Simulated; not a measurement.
## K-41 nuclear quadrupole resonance in K2NaH6N3

Cell: an entry of the Crystallography Open Database (COD) whose atoms were relaxed with PBE, the cell held.

Space group P4_2/m (No. 84); a = 7.0044, c = 12.3617 Å.

| site | Wyckoff | site symmetry | x | y | z |
| --- | --- | --- | --- | --- | --- |
| K1 | 4i | 2.. | 0.0000 | 0.5000 | 0.1506 |
| K5 | 2f | -4.. | 0.5000 | 0.5000 | 0.2500 |
| K7 | 2a | 2/m.. | 0.0000 | 0.0000 | 0.0000 |
| Na | 4j | m.. | 0.3651 | 0.3288 | 0.0000 |
| H13 | 8k | 1 | 0.1650 | 0.1519 | 0.2196 |
| H21 | 8k | 1 | 0.3327 | 0.0594 | 0.1485 |
| H29 | 8k | 1 | 0.7075 | 0.2487 | 0.0650 |
| N37 | 8k | 1 | 0.2690 | 0.1890 | 0.1646 |
| N45 | 4j | m.. | 0.7261 | 0.3389 | 0.0000 |

One atom of each set is listed.

Computed with an electronic-structure code: DFT, r2SCAN, plane waves and PAW, scalar-relativistic, 500 eV cutoff, Γ-centred 4×4×3 k-points, Fermi–Dirac smearing 0.02 eV.

K-41: I = 3/2, Q = 73.40 mb (year-2017 value). Static lattice, zero field.

(1) At which frequencies do the K-41 NQR lines lie?

(2) And for ³⁹K (I = 3/2, Q = 60.30 mb) on K5?

Answers

(1) For I = 3/2 there is one line, ν = (|C_Q|/2)(1 + η²/3)^½.

| site | atoms | V_zz (10²¹ V/m²) | C_Q (MHz) | η | line frequencies (MHz) |
| --- | --- | --- | --- | --- | --- |
| K1 | 4 | -0.31 | -0.556 | 0.69 | 0.300 |
| K5 | 2 | 3.62 | 6.43 | 0.00 | 3.22 |
| K7 | 2 | -1.12 | -1.99 | 0.34 | 1.01 |

(2) C_Q scales with Q to 5.28 MHz, with lines at 2.64 MHz.

An axis of threefold or higher order runs through K5, so V_zz lies along it and η is zero.

The largest force is 0.3 eV/Å, so the atoms aren't at the calculated equilibrium and relaxing them would move these values. The entry's hydrogen positions were far off; the other atoms hardly move on relaxation.

Hardware: 1 thread of Arm Neoverse N1 (aarch64; 8 cores open to the job, memory cap 3.0 GiB, no GPU), a shared host with a load of 0.6 a core. Wall time 7.1 min, CPU time 7.1 min, peak memory 2.5 GiB.
